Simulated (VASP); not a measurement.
Input of a VASP 6.6.1 run:

POSCAR

```
KI
1.0
    0.0000000000      3.5327750000      3.5327750000
    3.5327750000      0.0000000000      3.5327750000
    3.5327750000      3.5327750000      0.0000000000
I K
1 1
Direct
    0.5000000000      0.5000000000      0.5000000000
    0.0000000000      0.0000000000      0.0000000000
```

INCAR.step1

```
SYSTEM = KI
PREC     = Accurate       ! precision mode
ENCUT    = 520            ! plane-wave cutoff, eV
EDIFF    = 1E-5           ! SCF threshold, eV
ISMEAR   = -1             ! smearing method
SIGMA    = 0.05           ! smearing width, eV
LREAL    = .FALSE.        ! projectors in reciprocal space
LASPH    = .TRUE.         ! aspherical terms in the spheres
NELM     = 60             ! most SCF steps
ALGO     = Normal         ! electronic algorithm
ISIF     = 2              ! what is computed and relaxed
LWAVE    = .TRUE.         ! write WAVECAR
NBANDS   = 15             ! bands
GGA      = PE             ! functional
```

The input INCAR.step2:

```
SYSTEM = KI
PREC     = Accurate       ! precision mode
ENCUT    = 520            ! plane-wave cutoff, eV
EDIFF    = 1E-6           ! SCF threshold, eV
ISMEAR   = -1             ! smearing method
SIGMA    = 0.05           ! smearing width, eV
LREAL    = .FALSE.        ! projectors in reciprocal space
LASPH    = .TRUE.         ! aspherical terms in the spheres
NELM     = 60             ! most SCF steps
ALGO     = Normal         ! electronic algorithm
ISIF     = 2              ! what is computed and relaxed
LWAVE    = .FALSE.        ! write WAVECAR
LCHARG   = .TRUE.         ! write CHGCAR
GGA      = PE             ! functional
LHFCALC  = .TRUE.         ! exact exchange
AEXX     = 0.35           ! exact-exchange fraction
HFSCREEN = 0.2078699      ! screening, 1/A
PRECFOCK = Normal       
LELF     = .TRUE.         ! ELF
LVHAR    = .TRUE.       
NBANDS   = 15             ! bands
ISTART   = 1
```

KPOINTS

```
Automatic mesh
0
G
  4 4 4
  0 0 0
```

Potentials or basis: VASP PAW PBE potentials, release 64 (I, K_sv).

The run is started by

```bash
$ cat potpaw_PBE.64/I/POTCAR potpaw_PBE.64/K_sv/POTCAR > POTCAR
$ cp INCAR.step1 INCAR
$ mpirun -np 1 vasp_std > vasp.out
$ cp INCAR.step2 INCAR
$ mpirun -np 1 vasp_std > vasp.out
```

Q: Estimate the pressure.

A: 0.3 GPa.

Q: What does it give for the band gap on the k mesh?

A: 5.36 eV.

Caveat: the PAW data sets were made with another functional, which shifts forces and pressure a little; spin-orbit coupling is left out, which moves the levels of the heavy elements.

**Experimental background.**

From a printed reference work, monograph, for a bulk crystal of KI: band gap 6.32 eV.

Against the measured gap of KI, 6.32 eV (a printed reference work, monograph), the calculated 5.36 eV is off by -0.96 eV. Spin-orbit coupling on I is left out. The value is that of PBE-based screened hybrid with 35 % exact exchange, without temperature or zero-point motion.

Timing: the VASP run behind this (2 atoms in its input) took 12 min on one MPI rank of Intel Xeon Platinum 8259CL (Skylake/Cascade Lake). The host was shared, so the time is rough.
